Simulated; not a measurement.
Calculated with an electronic-structure code: LiMnO2, settings compared

The input file (plane waves):

```yaml
crystal:
  lattice:
    - [2.50717055, 1.34531115, 0.0]
    - [1.84172139, 0.0, -4.92590826]
    - [-0.66544917, 4.03593345, -4.92590826]
  atoms:
    - { symbol: O, position: [0.417, 0.344, 0.861] }
    - { symbol: O, position: [0.917, 0.844, 0.361] }
    - { symbol: O, position: [0.083, 0.156, 0.639] }
    - { symbol: O, position: [0.583, 0.656, 0.139] }
    - { symbol: Mn, position: [0.0, 0.0, 0.0], spin: 3.1 }
    - { symbol: Mn, position: [0.5, 0.5, 0.5], spin: -3.1 }
    - { symbol: Li, position: [0.25, 0.25, 0.25] }
    - { symbol: Li, position: [0.75, 0.75, 0.75] }
kpoints:
  mp_grid: { grid: [7, 5, 4], shift: [0, 0, 0] }
magnetization:
  spin_polarized: true
scf:
  occupations: { method: fermi_dirac }
hamiltonian:
  pseudopotentials: { kind: paw }
  xc: r2scan
  hubbard:
    projectors: all-electron-ortho-atomic
    sites: [{ species: Mn, l: d, u_eff: 1.16 }]
basis:
  ecutwfc: 500
output:
  forces: true
  stress: true
  eigenvalues: true
```

The command:

```bash
dft run input.yaml --threads 1 --pin off --max-ram 2560MiB --backend cpu --events-out ev --progress --plain --runs-dir out
```

Origin of the cell: a known structure type with other elements, at an estimated volume, so it need not be a known compound.

The smearing width isn't typed, so it takes its default of 0.1 eV.

Output of this run (shortened):

```
O: projections on atomic orbitals take those of the free atom [He] 2s2 2p4, of charge +0.00 (hamiltonian.pseudopotentials.projection_atoms); the dataset's partial waves leave at most 1.9e-8 o […]
Mn: projections on atomic orbitals take those of the free atom [Ne] 3s2 3p6 3d5 4s2, of charge +0.00 (hamiltonian.pseudopotentials.projection_atoms); the dataset's partial waves leave at most […]
Li: projections on atomic orbitals take those of the free atom 1s2 2s1, of charge +0.00 (hamiltonian.pseudopotentials.projection_atoms); the dataset's partial waves leave at most 8.9e-11 of a […]
Pseudopotentials: kind: paw
Pseudopotential: O, paw, valence charge 6, recommended cutoff 500 eV (meta_gga), O.paw
Pseudopotential: Mn, paw, valence charge 15, recommended cutoff 500 eV (meta_gga), Mn.paw
Pseudopotential: Li, paw, valence charge 3, recommended cutoff 500 eV (meta_gga), Li.paw
Functional definition: r2SCAN
  exchange = r2scan_x(k0 = k0, k1 = k1, a1 = a1)
  correlation = r2scan_c
Crystal: 8 atoms, lattice volume = 66.459 Å³
[… 16 lines left out …]
Starting moments: Σ|m| = 6.2 μB on 2 of 8 sites
Starting magnetic order: antiferromagnet; a translation exchanges its spin sublattices: spin-degenerate at every k-point
Functional: x = r2scan, c = r2scan; τ floored in thin density (d = 2e-4 eV/Å³)
SCF iter   1: F=—  HF=-10498.392037 eV  Δρ=1.21e-1  dr2=3.71e1  dr2_τ=1.44e-1  dr2_m=2.96e-1  M=0.000 μB ∫|m|=6.009 μB  defer=31
SCF iter   2: F=—  HF=-10495.370549 eV  Δρ=6.28e-2  dr2=2.28e0  dr2_τ=1.35e-1  dr2_m=1.83e0  M=0.000 μB ∫|m|=7.218 μB  defer=184  κ⁻¹=1.0e0(r=1)
SCF iter   3: F=—  HF=-10494.859778 eV  Δρ=2.35e-2  dr2=1.01e0  dr2_τ=1.14e-2  dr2_m=5.88e-2  M=0.000 μB ∫|m|=7.453 μB  defer=208  κ⁻¹=7.7e-3(r=2)
SCF iter   4: F=—  HF=-10495.881908 eV  Δρ=8.95e-3  dr2=8.23e-2  dr2_τ=5.50e-3  dr2_m=4.06e-3  M=0.000 μB ∫|m|=7.521 μB  defer=208
SCF iter   5: F=—  HF=-10496.404460 eV  Δρ=7.05e-3  dr2=4.50e-2  dr2_τ=1.26e-3  dr2_m=7.33e-3  M=0.000 μB ∫|m|=7.565 μB  defer=215  κ⁻¹=1.0e0(r=1)
[… 4 lines left out …]
SCF iter  10: F=—  HF=-10496.947358 eV  Δρ=1.28e-4  dr2=1.35e-5  dr2_τ=4.58e-7  dr2_m=4.80e-6  M=0.000 μB ∫|m|=7.643 μB  defer=235  κ⁻¹=3.2e-5(r=6)
SCF iter  11: F=—  HF=-10496.947369 eV  Δρ=8.30e-5  dr2=5.25e-6  dr2_τ=1.74e-7  dr2_m=2.45e-6  M=0.000 μB ∫|m|=7.643 μB  defer=235  κ⁻¹=1.7e-5(r=7)
SCF iter  12: F=—  HF=-10496.947372 eV  Δρ=2.20e-5  dr2=2.97e-7  dr2_τ=9.04e-9  dr2_m=1.19e-7  M=0.000 μB ∫|m|=7.643 μB  defer=235  κ⁻¹=5.4e-7(r=8)
SCF iter  13: F=—  HF=-10496.947373 eV  Δρ=1.64e-5  dr2=1.90e-7  dr2_τ=4.79e-9  dr2_m=6.84e-8  M=0.000 μB ∫|m|=7.643 μB  κ⁻¹=4.7e-7(r=8)
SCF iter  14: F=-10496.947373 eV  HF=-10496.947373 eV  Δρ=4.14e-6  dr2=6.63e-9  dr2_τ=3.42e-10  dr2_m=4.74e-9  M=0.000 μB ∫|m|=7.643 μB
SCF 1 converged in 14 iterations: F = -10496.947373 eV  dr2 = 6.63e-9
this state was not tested for a lower state beside it, because the mixer in use, unlike msr1, does not test its closes by its own steps (another_mixer; see scf.mixing.algorithm and scf.lower_state_search)
SCF converged after 14 iterations
Magnetization: 0.0000 μB (30.0000 up, 30.0000 down)
Absolute magnetization: 7.6541 μB (∫|ρ↑−ρ↓|, with the PAW one-centre terms)
Spin contamination: 3.8918 ħ² per cell (⟨S²⟩ above its minimum at these occupations)
Per-site moments (μB) at R_I (Å): [(0.063842, 0.757332), (-0.063842, 0.757332), (-0.063842, 0.757332), (0.063842, 0.757332), (3.083619, 0.757332), (-3.083619, 0.757332), (-7.344e-17, 0.889044), (7.209e-17, 0.889044)]
Free energy (F): -10496.947373 eV
Harris-Foulkes:  -10496.947373 eV  (|F-HF|=4.97e-8)
Internal energy: -10496.947041 eV  (E = F + TS)
E sigma→0 (E₀):  -10496.947207 eV
Entropy (-TS):   -0.000332 eV (-0.042 meV/atom)
Fermi energy:    12.756437 eV
--- Per-component energies (eV) ---
  E_band       = -740.385733
  E_kinetic    = 1371.039993
  E_local      = -6865.925519  (includes V_loc(G=0)·N_el)
  E_nonlocal   = 620.473340
  E_hartree    = 2839.479156
  E_xc         = -540.416208
  E_vxc        = -783.988310  (∫ρ·V_xc dr)
  E_hubbard    = 1.092918  (on-site DFT+U / exact-exchange correction)
  E_vhub       = -3.807427  (the Hubbard potential's part of the band-sum identity)
  E_paw        = -3307.030978  (= ΣΔE_a)
  E_vpaw       = -808.045328  (= ΣTr[D̂ρ^β])
  E_aug_tail   = 0.003977  (compensation charges beyond the density's cutoff)
  E_vtau       = 50.904457  (kinetic-family band-sum trace: ∫τ·v_τ [+ j·A + Jᵃ·Aᵃ] dr)
[… 10 lines left out …]
  atom   5  Mn     0.000000     0.000000     0.000000
  atom   6  Mn     0.000000     0.000000     0.000000
  atom   7  Li    -0.000000    -0.000000    -0.000000
  atom   8  Li     0.000000     0.000000     0.000000
  max |Σ_I F_I| component: 0.00e0 eV/Å
--- Stress (GPa, compression-positive) ---
       41.790831       1.893439      -0.990375
        1.893392      45.458916       1.868328
       -0.990405       1.868342      22.053835
  P = ⅓ Tr σ = 36.4345 GPa (364.345 kbar)
Occupation matrices written to <dir>
```

The same input was run again with these changes:

1. `kpoints.mp_grid.grid` [7, 5, 4] → [5, 3, 3]
2. `hamiltonian.dispersion` default → d4
3. `scf.algorithm` default → density_mixing; `scf.lower_state_search` default → standard; `hamiltonian.pseudopotentials` { kind: paw } → { kind: paw, source: jth }
4. `basis.ecutwfc` 500 → "500 eV"

| run | end | SCF iterations | P (GPa) | max force component (eV/Å) | gap on mesh (eV) | moment (μB) | ΔE(σ→0) (meV/atom) |
| --- | --- | --- | --- | --- | --- | --- | --- |
| base | converged | 14 | 36.43 | 3.562 | 1.49 | 0.00 | 0 |
| 1 | converged | 14 | 36.45 | 3.563 | 1.48 | 0.00 | 0.18 |
| 2 | converged | 14 | 35.10 | 3.558 | 1.49 | 0.00 | – |
| 3 | converged | 15 | 38.29 | 3.688 | 1.46 | 0.00 | – |
| 4 | converged | 14 | 36.43 | 3.562 | 1.49 | 0.00 | 0.00 |

Energies are compared only where functional, datasets, charge and starting cell are the same.

Caveats of the base run: one start, so the magnetic state may not be the lowest; the given cell is far from equilibrium, with atoms too close or a volume far off.

Run 3: the cutoff lies below the datasets' advice.

The base run ran for 52 s on 1 thread of Intel(R) Xeon(R) Platinum 8488C (Sapphire Rapids) (shared host), peak memory 1 GiB, from the program's own first density.
